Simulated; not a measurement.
## Nb2SiO under compression: one row to predict

The cell was found from a structure generator's guess, not taken from experiment.

Level of theory: DFT PBE, scalar-relativistic, plane waves, PAW. Plane waves to 420 eV, an 8×8×10 mesh through Γ for the 4-atom cell and 0.10 eV Gaussian smearing; no spin polarisation.

```cif
data_structure
_symmetry_space_group_name_H-M 'P 1'
_symmetry_Int_Tables_number 1
_cell_length_a 4.2309
_cell_length_b 4.2309
_cell_length_c 3.3180
_cell_angle_alpha 90.000
_cell_angle_beta 90.000
_cell_angle_gamma 90.000
_cell_volume 59.39
loop_
_atom_site_label
_atom_site_type_symbol
_atom_site_fract_x
_atom_site_fract_y
_atom_site_fract_z
_atom_site_occupancy
Nb1 Nb 0.00000 0.50000 0.50000 1
Nb2 Nb 0.50000 0.00000 0.50000 1
Si1 Si 0.50000 0.50000 0.00000 1
O1 O 0.00000 0.00000 0.50000 1
```

The cell was set to several volumes, with shape and atoms relaxed at each where symmetry leaves them free. Pressure is positive in compression, and energies count from the lowest row. No row has a gap on its mesh.

```
row  V (Å³/atom)  P (GPa)  ΔE (meV/atom)
  1       13.067    27.02          134.1
  2       13.512        ?              ?
  3       13.958    11.35           29.7
  4       14.403     5.24            6.9
  5       14.849     0.00            0.0
  6       15.294    -4.26            6.4
  7       15.739    -7.88           23.3
  8       16.333   -11.95           60.4
```

Problem. Find B = −V·ΔP/ΔV from rows 4 and 6 and from rows 1 and 3, and from the two its slope B′ and its value B0 at zero pressure.

Solution. Rows 4 and 6 give −(14.403 + 15.294)/2 × (-4.26 − (5.24))/(15.294 − 14.403) = 158.3 GPa at a mean pressure of 0.49 GPa. Rows 1 and 3 give −(13.067 + 13.958)/2 × (11.35 − (27.02))/(13.958 − 13.067) = 237.6 GPa at a mean pressure of 19.18 GPa. So B′ = (237.6 − 158.3)/(19.18 − (0.49)) = 4.24 and B0 = 158.3 − 4.24 × (0.49) = 156.2 GPa. A third-order Birch–Murnaghan fit to all the energies gives B0 = 156.8 GPa and B′ = 4.8.

Problem. Estimate the pressure and energy of row 2.

Solution. From row 5, V0 = 14.849 × (1 + (0.00)/156.2) = 14.849 Å³/atom. Murnaghan's form P = (B0/B′)·[(V0/V)^B′ − 1] gives (156.2/4.24) × [(14.849/13.512)^4.24 − 1] = 18.12 GPa; the computed pressure is 18.59 GPa, so the estimate is off by -0.47 GPa. The work of compression from row 3, with the mean of the two pressures, gives ΔE = 29.7 + (18.12 + 11.35)/2 × (13.958 − 13.512)/160.2 × 1000 = 70.7 meV/atom (1 eV/Å³ = 160.2 GPa); the computed value is 70.9 meV/atom.

All volumes keep the k mesh of the relaxed cell. A later test with randomly moved atoms came back to the same energy, though modes that don't fit the test's cell weren't probed.

Wall time of the runs with 4 atoms in the input, where recorded: PBE fixed-volume relaxation (7 runs), 25 to 38 s each; PBE cell relaxation (2 runs), 18 to 58 s each. They ran on one thread of Arm Neoverse V1. Launch command: `dft run input.yaml --threads 1 --pin off --max-ram 2560MiB --backend cpu --events-out ev --progress --plain --runs-dir out`. Each time covers all that its run computed. The hosts were shared with other jobs. The program was a development build.
